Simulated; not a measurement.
# HfTi2S4: which spin order is lowest?

Method: DFT PBE, scalar-relativistic, plane waves, PAW. Cutoff 420 eV, Γ-centred meshes of about 0.25 Å⁻¹ or finer for metals and 0.3 Å⁻¹ for insulators (2π included), Gaussian smearing. Collinear spin where magnetic atoms keep a moment.

The cell below was relaxed from parallel moments. Cell and atoms were then relaxed again from each of the other starts listed; signs follow the order of the atoms, and wave vectors are in units of this cell's reciprocal vectors.

```yaml
crystal:
  lattice:
    - [6.77153, -1.71650, 0.00467]
    - [6.77153, 1.71650, 0.00467]
    - [-2.76131, 0.00000, 5.44843]
  atoms:
    - { symbol: Hf, position: [0.74489, 0.74489, 0.76070] }
    - { symbol: Ti, position: [0.99995, 0.99995, 0.00514] }
    - { symbol: Ti, position: [0.25444, 0.25444, 0.23516] }
    - { symbol: S, position: [0.87930, 0.87930, 0.21211] }
    - { symbol: S, position: [0.11753, 0.11753, 0.79671] }
    - { symbol: S, position: [0.62815, 0.62815, 0.28647] }
    - { symbol: S, position: [0.37574, 0.37574, 0.70371] }
```

A. parallel moments
B. no spin polarisation
C. opposed moments in the cell: · ↑ ↓ · · · ·

Question: Which order is lowest, and what are the energies and moments?

Answer: A and C end in one state (ferromagnetic moments up to 0.6 μB), which is lowest, 6 meV/atom under the next.

```tsv
start	ends with	ΔE (meV/atom)	largest site moment (μB)	net moment (μB/atom)	V (Å³/atom)	gap on mesh (eV)	group
C	ferromagnetic	0	0.57	0.14	18.10	0.00	Cm
A	ferromagnetic	0	0.57	0.14	18.10	0.00	Cm
B	no moments	6	0.00	0.00	17.99	0.00	Cm
```

Only these collinear orders were computed.

The k mesh leaves some 4 meV/atom of noise in the energy of each metallic cell. Spin–orbit coupling, which can matter for Hf, is left out.

Run times: 3 of the runs behind this (PBE cell relaxation; inputs of 7 atoms) needed 5.3 to 12 min of wall time each, on one thread of Intel Xeon 6975P-C (Granite Rapids). Launch command: `dft run input.yaml --threads 1 --pin off --max-ram 2560MiB --backend cpu --events-out ev --progress --plain --runs-dir out`. The hosts were shared with other jobs. The program was a development build.
